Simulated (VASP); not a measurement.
Input of a VASP 6.6.1 run:

Contents of INCAR:

```
ALGO     = Normal         # electronic algorithm
EDIFF    = 1E-6           # SCF threshold, eV
ENCUT    = 520            # plane-wave cutoff, eV
GGA      = CA             # functional
ISIF     = 2              # what is computed and relaxed
ISMEAR   = 0              # smearing method
LASPH    = True           # aspherical terms in the spheres
LCHARG   = False          # write CHGCAR
LREAL    = Auto         
LWAVE    = False          # write WAVECAR
NBANDS   = 57             # bands
NELM     = 100            # most SCF steps
PREC     = Accurate       # precision mode
SIGMA    = 0.05           # smearing width, eV
```

Contents of KPOINTS:

```
k-points
0
Gamma
  2 2 1
```

POSCAR

```
C9N
1.0
    7.3980000000      0.0000000000      0.0000000000
   -3.6990000000      6.4068560000      0.0000000000
    0.0000000000      0.0000000000     11.0000000000
C N
18 2
Direct
    0.0035794395     -0.0042666247      0.0815695105
    0.2277677179      0.1077935751      0.0814757198
    0.0035755115      0.3290935658      0.0815341498
    0.2277943486      0.4411619497      0.0813112360
    0.0035842329      0.6624451391      0.0815697655
    0.2277736038      0.7744951140      0.0814845467
    0.3369298154     -0.0042342775      0.0815080212
    0.5611256887      0.1078221056      0.0815074097
    0.3369586564      0.3291000978      0.0811393665
    0.5610698295      0.4411191624      0.0811534971
    0.3369593795      0.6624642505      0.0811495872
    0.5610685517      0.7744822230      0.0811671665
    0.6702650272     -0.0042139983      0.0814915438
    0.8944617412      0.1078366247      0.0815708857
    0.6702711795      0.3291087281      0.0814792845
    0.8944683020      0.4411430295      0.0815637500
    0.6702414229      0.6624278606      0.0813424306
    0.8944620292      0.7744840659      0.0815510122
    0.3630274221      0.5089157997      0.3537437466
    0.5338553003      0.5934000091      0.3552330703
```

Potentials or basis: VASP PAW LDA potentials, release 64 (C, N).

Launch:

```sh
$ cat potpaw_LDA.64/C/POTCAR potpaw_LDA.64/N/POTCAR > POTCAR
$ mpirun -np 1 vasp_std > vasp.out
```

(1) What does it give for the band gap on the k mesh?

(2) What does it give for the largest force?

## Answers

(1) 0.15 eV, direct.

(2) 1.509 eV/Å.

Caveat: the k mesh is coarse (spacing up to 0.49 Å⁻¹), so the values aren't converged; the standard files for N, O and F lose accuracy on very short bonds.

The LDA single point behind this (20 atoms in its input) took 3.3 min on one MPI rank of Intel Xeon Platinum 8488C (Sapphire Rapids). The host was shared with other jobs, which can slow a run.
